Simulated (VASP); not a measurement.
The system is MoAs2.

```
CELL_PARAMETERS angstrom
0.00000 3.08584 3.08584
3.08584 0.00000 3.08584
3.08584 3.08584 0.00000
ATOMIC_POSITIONS crystal
Mo 0.00000 0.00000 0.00000
As 0.75000 0.75000 0.75000
As 0.25000 0.25000 0.25000
```

The cell was built by a generator and needn't be a form met in nature.

| Quantity | Value |
| --- | --- |
| Program | VASP 6.6.1 |
| Task | relaxation of cell and atoms |
| Functional | PBE |
| Potentials or basis | VASP PAW PBE potentials, release 64 (Mo_sv, As) |
| Cutoff | 600 eV |
| k mesh | 8 × 8 × 8 |
| Occupations | gaussian, width 0.05 eV |
| Spin | no spin polarisation |

At the start: pressure -1.9 GPa; volume 19.59 Å³/atom.

Question: Where does the relaxation end?

Answer: Over 3 steps the energy falls by 2.0 meV/atom and the volume is 19.25 Å³/atom (-1.7 %); space group Fm-3m (No. 225, to 0.05 Å).

Step by step:
| step | energy change (eV) | largest force (eV/Å) | pressure (GPa) | volume (Å³) |
| --- | --- | --- | --- | --- |
| 1 | 0.0000 | 0.0000 | -1.90 | 58.77 |
| 2 | -0.0006 | 0.0000 | 1.90 | 56.81 |
| 3 | -0.0061 | 0.0000 | -0.02 | 57.75 |

Final structure:
```cif
data_structure
_symmetry_space_group_name_H-M 'P 1'
_symmetry_Int_Tables_number 1
_cell_length_a 4.3388
_cell_length_b 4.3388
_cell_length_c 4.3388
_cell_angle_alpha 60.000
_cell_angle_beta 60.000
_cell_angle_gamma 60.000
_cell_volume 57.75
loop_
_atom_site_label
_atom_site_type_symbol
_atom_site_fract_x
_atom_site_fract_y
_atom_site_fract_z
_atom_site_occupancy
Mo1 Mo 0.00000 0.00000 0.00000 1
As1 As 0.75000 0.75000 0.75000 1
As2 As 0.25000 0.25000 0.25000 1
```

Run time: the PBE cell relaxation behind this (3 atoms in its input) needed 53 s (wall time) on one MPI rank of Intel Xeon Platinum 8488C (Sapphire Rapids). The command was `mpirun -np 1 vasp_std > vasp.out`. The host was shared with other jobs, which can slow a run.
